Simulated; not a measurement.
Input

```yaml
crystal:
  lattice:
    - [-1.4243177279, 1.4243177279, 1.4243177279]
    - [1.4243177279, -1.4243177279, 1.4243177279]
    - [1.4243177279, 1.4243177279, -1.4243177279]
  atoms:
    - { symbol: Cr, position: [0.0, 0.0, 0.0] }
hamiltonian:
  xc: pbe
  pseudopotentials:
    kind: paw_fr
    paw:
      Cr: "pseudopotentials/Cr.paw"
basis:
  ecutwfc: 420
  fft_grid_basis: typed
kpoints:
  mp_grid: { grid: [15, 15, 15], shift: [0, 0, 0] }
magnetization:
  noncollinear: true
  spin_orbit: true
scf:
  occupations: { method: fermi_dirac, width: 0.1 }
```

Output

```
Engine: dft, x86_64-unknown-linux-gnu
Pseudopotentials: kind: paw_fr
Pseudopotential: Cr, paw_fr, valence charge 14, recommended cutoff 420 eV (normal) 
Functional definition: PBE
  parameter kappa = 0.804
  parameter beta = 0.06672455060314922
  exchange = pbe_x(kappa = kappa, mu = beta*pi^2/3)
  correlation = pbe_c(beta = beta)
non-collinear run that drives no moment, with spin-orbit: no starting moment large enough to seed its density (crystal.atoms[].spin), no starting occupations that ask for one, no magnetisation constraint and no magnetic field, so the semilocal B_xc is pinned to zero
Crystal: 1 atoms, lattice volume = 11.558 Å³
Basis set: ecut = 420 eV, 225 PW (Γ)
Bands: 22, of which v1, the nominal top of the filled ones, is band 14 counted from 1 (13 counted from 0)
Symmetry: 48 space group operations + 48 with time reversal
Magnetic group: BNS 229.141 (UNI 1643), of the structure as read, at distance tolerance 2.3e-5 Å
k-points: 120 of 3375
Projection manifold: j_resolved (fully-relativistic pseudo-atomic orbitals)
Non-local potential: Cr, projectors of the file, l = 0: 3, l = 1: 4, l = 2: 6, l = 3: 2
PAW form: soft (Blöchl's): semilocal exchange-correlation on the pseudo side does not see the compensation charge
PAW one-centre angular grid: Cr, 590 points (default); XC on 64 Gauss nodes
Initial density: superposition of atomic densities (chi_scale 0.1, normalization cell)
Initial wavefunctions: pseudopotential atomic-orbital guess
Functional: x = pbe(κ = 0.804, μ = 0.2195149727645171), c = pbe(β = 0.06672455060314922)
SCF iter   1: F=—  HF=-3379.540051 eV  |F-HF|=—  |Δ(HF+E_count)|=         —  Δρ=2.47e-1  dr2=5.75e0  dr2_m=0.00e0 (ungated)  ethr=3.10e-3  |M|=0.00e0 ∫|m|=0.00e0 μB  |m|>n=0.0e0 m-floor=0.0e0 τ_xc=0.0e0  β_m=0.30  ⟨swp⟩=6.1  Hψ=6770  notcnv=0
SCF iter   2: F=—  HF=-3377.928137 eV  |F-HF|=—  |Δ(HF+E_count)|=    1.61e0  Δρ=5.49e-2  dr2=2.35e-1  dr2_m=0.00e0 (ungated)  ethr=3.10e-3  |M|=0.00e0 ∫|m|=0.00e0 μB  |m|>n=0.0e0 m-floor=0.0e0 τ_xc=0.0e0  β_m=0.33  ⟨swp⟩=2.3  Hψ=3153  notcnv=0  defer=44
SCF iter   3: F=—  HF=-3377.875954 eV  |F-HF|=—  |Δ(HF+E_count)|=   5.22e-2  Δρ=2.80e-2  dr2=2.65e-2  dr2_m=0.00e0 (ungated)  ethr=1.68e-3  |M|=0.00e0 ∫|m|=0.00e0 μB  |m|>n=0.0e0 m-floor=0.0e0 τ_xc=0.0e0  β_m=0.58  ⟨swp⟩=2.1  Hψ=2054  notcnv=0  defer=38
SCF iter   4: F=—  HF=-3377.863566 eV  |F-HF|=—  |Δ(HF+E_count)|=   1.24e-2  Δρ=5.83e-3  dr2=3.06e-3  dr2_m=0.00e0 (ungated)  ethr=1.89e-4  |M|=0.00e0 ∫|m|=0.00e0 μB  |m|>n=0.0e0 m-floor=0.0e0 τ_xc=0.0e0  β_m=0.70  ⟨swp⟩=2.0  Hψ=2509  notcnv=0  defer=38
SCF iter   5: F=—  HF=-3377.862987 eV  |F-HF|=—  |Δ(HF+E_count)|=   5.79e-4  Δρ=3.06e-3  dr2=8.44e-4  dr2_m=0.00e0 (ungated)  ethr=2.18e-5  |M|=0.00e0 ∫|m|=0.00e0 μB  |m|>n=0.0e0 m-floor=0.0e0 τ_xc=0.0e0  β_m=0.79  ⟨swp⟩=2.9  Hψ=2416  notcnv=0  defer=38
SCF iter   6: F=—  HF=-3377.862776 eV  |F-HF|=—  |Δ(HF+E_count)|=   2.11e-4  Δρ=5.36e-4  dr2=2.52e-5  dr2_m=0.00e0 (ungated)  ethr=6.03e-6  |M|=0.00e0 ∫|m|=0.00e0 μB  |m|>n=0.0e0 m-floor=0.0e0 τ_xc=0.0e0  β_m=0.78  ⟨swp⟩=2.1  Hψ=1529  notcnv=0  defer=38
SCF iter   7: F=—  HF=-3377.862767 eV  |F-HF|=—  |Δ(HF+E_count)|=   9.12e-6  Δρ=3.86e-5  dr2=1.16e-7  dr2_m=0.00e0 (ungated)  ethr=1.80e-7  |M|=0.00e0 ∫|m|=0.00e0 μB  |m|>n=0.0e0 m-floor=0.0e0 τ_xc=0.0e0  β_m=0.89  ⟨swp⟩=2.2  Hψ=1647  notcnv=0  defer=38
SCF iter   8: F=-3377.862767 eV  HF=-3377.862767 eV  |F-HF|=5.21e-10  |Δ(HF+E_count)|=   1.27e-8  Δρ=1.97e-6  dr2=3.18e-10  dr2_m=0.00e0 (ungated)  ethr=7.14e-10  |M|=0.00e0 ∫|m|=0.00e0 μB  |m|>n=0.0e0 m-floor=0.0e0 τ_xc=0.0e0  ⟨swp⟩=2.0  Hψ=2650  notcnv=0
SCF 1 converged in 8 iterations: F = -3377.862767 eV  dr2 = 3.18e-10
SCF converged after 8 iterations
Magnetization: |M| = 0.0000 μB,  M = (+0.0000, +0.0000, +0.0000) μB
Absolute magnetization: 0.0000 μB (∫|m|)
  site 0: m = (+0.0000, +0.0000, +0.0000) μB, |m| = 0.0000 μB  (R = 1.02 Å)
Free energy (F): -3377.862767 eV
Harris-Foulkes:  -3377.862767 eV  (|F-HF|=5.21e-10)
Internal energy: -3377.834923 eV  (E = F + TS)
E sigma→0 (E₀):  -3377.848845 eV
Entropy (-TS):   -0.027844 eV (-27.844 meV/atom)
Fermi energy:    19.431608 eV
--- Per-component energies (eV) ---
  E_band       = -144.542382
  E_kinetic    = 343.465375
  E_local      = -1175.181953  (includes V_loc(G=0)·N_el)
  E_nonlocal   = 78.344938
  E_hartree    = 513.439289
  E_xc         = -140.275580
  E_vxc        = -178.993365  (∫ρ·V_xc dr)
  E_paw        = -1194.813323  (= ΣΔE_a)
  E_vpaw       = -239.056959  (= ΣTr[D̂ρ^β])
  E_aug_tail   = 0.000305  (compensation charges beyond the density's cutoff)
  E_ewald      = -1802.813974
  E_smearing   = -0.027844  (= −TS)
  E_closure    = 0.000000  (closes the sum)
  Σ components = -3377.862767   (vs F -3377.862767, Δ=0.00e0)
```

Time and hardware: the run behind this took 7.5 s of wall time on one thread (processor not recorded). The program was a development build.
